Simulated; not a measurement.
**SrTe: a single-point run**

The task is a single-point run on SrTe. The structure is shown as the input types it. The cell is built on a prototype (zincblende) and needn't be the phase found in nature.

Program: an electronic-structure code. Level of theory: density functional or hybrid calculation with the settings of its input, plane waves (as first typed). These are calculated values, not measurements.

3 further runs of the same task are left out: 1 for a known fault of the program, 2 that didn't finish.

## (1) The structure to begin with

It takes space group F-43m (No. 216, cubic). The conventional cell has a = 7.450 Å, b = 7.450 Å, c = 7.450 Å, α = 90.00°, β = 90.00°, γ = 90.00°. Around Sr (site symmetry -43m) lie 4 Te at 3.23 Å. Te (site symmetry -43m) has 4 Sr at 3.23 Å as nearest neighbours.

As a file:

```
Sr Te
1.0
     0.00000    3.72483    3.72483
     3.72483    0.00000    3.72483
     3.72483    3.72483    0.00000
Sr Te
1 1
Direct
  0.00000 0.00000 0.00000
  0.25000 0.25000 0.25000
```

## (2) The calculation

The input, input.yaml:

```yaml
crystal:
  lattice:
    - [0.0, 3.7248317961, 3.7248317961]
    - [3.7248317961, 0.0, 3.7248317961]
    - [3.7248317961, 3.7248317961, 0.0]
  atoms:
    - { symbol: Sr, position: [0.0, 0.0, 0.0] }
    - { symbol: Te, position: [0.25, 0.25, 0.25] }
kpoints:
  mp_grid: { grid: [4, 4, 4] }
hamiltonian:
  xc: hse06
scf:
  occupations: { method: fixed }
  n_extra_bands: 4
  max_iter: 100
output:
  forces: true
  stress: true
  eigenvalues: true
basis:
  ecutwfc: 160
```

Command:

```
$ dft run input.yaml --threads 4 --pin off --max-ram 3686MiB --backend cpu --events-out ev --progress --plain --runs-dir out
```

**Question.** How will this run end, and is anything wrong with its input?

The program finished normally, with warnings (cutoff below recommended, stress exchange threshold loose, stress scf threshold loose). Its log warns: «basis.ecutwfc = 160 eV is below the records' recommended 420 eV ...»

Look at the input: basis.ecutwfc is 160. The basis cutoff is far too low: the plane waves can't represent the orbitals near the cores. The potentials' recommended cutoff is 420 eV.

To check: delete basis.ecutwfc (the default then holds).

Run times: of two timed runs behind this (inputs of 2 atoms), the shorter took 8.8 s of wall time and the longer 32 s, on 4 threads (processor not recorded). For example: HSE06 single point, 32 s. The program was a development build.
